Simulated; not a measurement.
**Settings compared: Rb2ZrBr6**

input.yaml:

```yaml
crystal:
  lattice:
    - [0.0, 5.269718, 5.269718]
    - [5.269718, 0.0, 5.269718]
    - [5.269718, 5.269718, 0.0]
  atoms:
    - { symbol: Zr, position: [0.0, 0.0, 0.0] }
    - { symbol: Rb, position: [0.25, 0.25, 0.25] }
    - { symbol: Rb, position: [0.75, 0.75, 0.75] }
    - { symbol: Br, position: [0.76, 0.24, 0.24] }
    - { symbol: Br, position: [0.24, 0.76, 0.24] }
    - { symbol: Br, position: [0.24, 0.76, 0.76] }
    - { symbol: Br, position: [0.76, 0.24, 0.76] }
    - { symbol: Br, position: [0.24, 0.24, 0.76] }
    - { symbol: Br, position: [0.76, 0.76, 0.24] }
  symmetry: { tolerance: 0.0003 }
kpoints:
  mp_grid: { grid: [3, 3, 3], shift: [0, 0, 0] }
magnetization:
  spin_polarized: false
scf:
  occupations: { method: fermi_dirac }
hamiltonian:
  pseudopotentials: { kind: paw }
  xc: pbe
basis:
  ecutwfc: 420
output:
  forces: true
  stress: true
  eigenvalues: true
```

The command:

```bash
dft run input.yaml --threads 1 --pin off --max-ram 2560MiB --backend cpu --events-out ev --progress --plain --runs-dir out
```

Origin of the cell: a known structure type with other elements, at an estimated volume, so it need not be a known compound.

The smearing width isn't typed, so it takes its default of 0.1 eV.

Output of this run (shortened):

```
Pseudopotentials: kind: paw
Pseudopotential: Zr, paw, valence charge 12, recommended cutoff 420 eV (normal), Zr.paw
Pseudopotential: Rb, paw, valence charge 9, recommended cutoff 420 eV (normal), Rb.paw
Pseudopotential: Br, paw, valence charge 7, recommended cutoff 420 eV (normal), Br.paw
Functional definition: PBE
  exchange = pbe_x(kappa = kappa, mu = beta*pi^2/3)
  correlation = pbe_c(beta = beta)
Crystal: 9 atoms, lattice volume = 292.679 Å³
Basis set: ecut = 420 eV, 5769 PW (Γ), exchange–correlation on 100×100×100 points (8 copies of the dense FFT grid, shifted against one another)
Bands: 45, of which v1, the nominal top of the filled ones, is band 36 counted from 1 (35 counted from 0)
Symmetry: 48 space group operations
Space group: Fm-3m (ITA 225), of the structure as read, at distance tolerance 2.0e-3 Å
[… 7 lines left out …]
Initial density: superposition of atomic densities (neutral atoms: chi_scale 0, normalization atom), corrected by the library's trained network
Functional: x = pbe(κ = 0.804, μ = 0.219515), c = pbe(β = 0.066725)
SCF iter   1: F=—  HF=-27431.868993 eV  Δρ=4.23e-4  dr2=6.25e-4
SCF iter   2: F=—  HF=-27431.872301 eV  Δρ=2.98e-4  dr2=5.83e-4
SCF iter   3: F=—  HF=-27431.872402 eV  Δρ=1.49e-4  dr2=1.64e-4
SCF iter   4: F=—  HF=-27431.872392 eV  Δρ=4.79e-5  dr2=5.15e-6
SCF iter   5: F=—  HF=-27431.872317 eV  Δρ=1.32e-5  dr2=1.15e-6
SCF iter   6: F=—  HF=-27431.872318 eV  Δρ=4.94e-6  dr2=1.98e-7
SCF iter   7: F=-27431.872318 eV  HF=-27431.872318 eV  Δρ=1.97e-6  dr2=3.04e-8
SCF 1 converged in 7 iterations: F = -27431.872318 eV  dr2 = 3.04e-8
SCF converged after 7 iterations
Free energy (F): -27431.872318 eV
Harris-Foulkes:  -27431.872318 eV  (|F-HF|=2.43e-8)
Internal energy: -27431.872316 eV  (E = F + TS)
E sigma→0 (E₀):  -27431.872317 eV
Entropy (-TS):   -0.000002 eV (-0.000 meV/atom)
Fermi energy:    4.613989 eV
--- Per-component energies (eV) ---
  E_band       = -454.304010
  E_kinetic    = 1529.439977
  E_local      = -3745.444723  (includes V_loc(G=0)·N_el)
  E_nonlocal   = 847.330450
  E_hartree    = 1115.488810
  E_xc         = -2015.802421
  E_vxc        = -1093.652647  (∫ρ·V_xc dr)
  E_paw        = -21669.241101  (= ΣΔE_a)
  E_vpaw       = -222.959355  (= ΣTr[D̂ρ^β])
  E_aug_tail   = 0.000019  (compensation charges beyond the density's cutoff)
  E_ewald      = -3493.643327
  E_smearing   = -0.000002  (= −TS)
  Σ components = -27431.872318   (vs F -27431.872318, Δ=0.00e0)
--- Forces (eV/Å), atoms counted from 1 ---
  atom   1  Zr    -0.000000     0.000000     0.000000
  atom   2  Rb     0.000000     0.000000    -0.000000
  atom   3  Rb    -0.000000    -0.000000    -0.000000
  atom   4  Br     1.345739    -0.000000     0.000000
  atom   5  Br    -0.000000     1.345739    -0.000000
  atom   6  Br    -1.345739     0.000000    -0.000000
  atom   7  Br     0.000000    -1.345739    -0.000000
  atom   8  Br     0.000000     0.000000     1.345739
  atom   9  Br     0.000000     0.000000    -1.345739
  max |Σ_I F_I| component: 1.11e-15 eV/Å
--- Stress (GPa, compression-positive) ---
        4.839262      -0.000000       0.000000
       -0.000000       4.839262       0.000000
        0.000000       0.000000       4.839262
  P = ⅓ Tr σ = 4.8393 GPa (48.393 kbar)
```

The same input was run again with these changes:

1. `scf.n_extra_bands` default → 4; `hamiltonian.dispersion` default → d4
2. `hamiltonian.xc` pbe → pbesol
3. `scf.initial_density.chi_scale` default → 0.3
4. `basis.ecutwfc` 420 → "40.4 Ry"

| run | end | SCF iterations | P (GPa) | max force component (eV/Å) | moment (μB) | ΔE(σ→0) (meV/atom) |
| --- | --- | --- | --- | --- | --- | --- |
| base | converged | 7 | 4.84 | 1.346 | – | 0 |
| 1 | converged | 7 | 3.91 | 1.353 | – | – |
| 2 | converged | 6 | 2.98 | 1.118 | – | – |
| 3 | converged | 10 | 4.84 | 1.346 | – | 0.00 |
| 4 | converged | 7 | 4.84 | 1.345 | – | -0.59 |

Energies are compared only where functional, datasets, charge and starting cell are the same.

The base run ran for 4.2 s on 1 thread of Arm Neoverse V1, with other jobs on the host, peak memory 0.46 GiB, from the program's own first density.
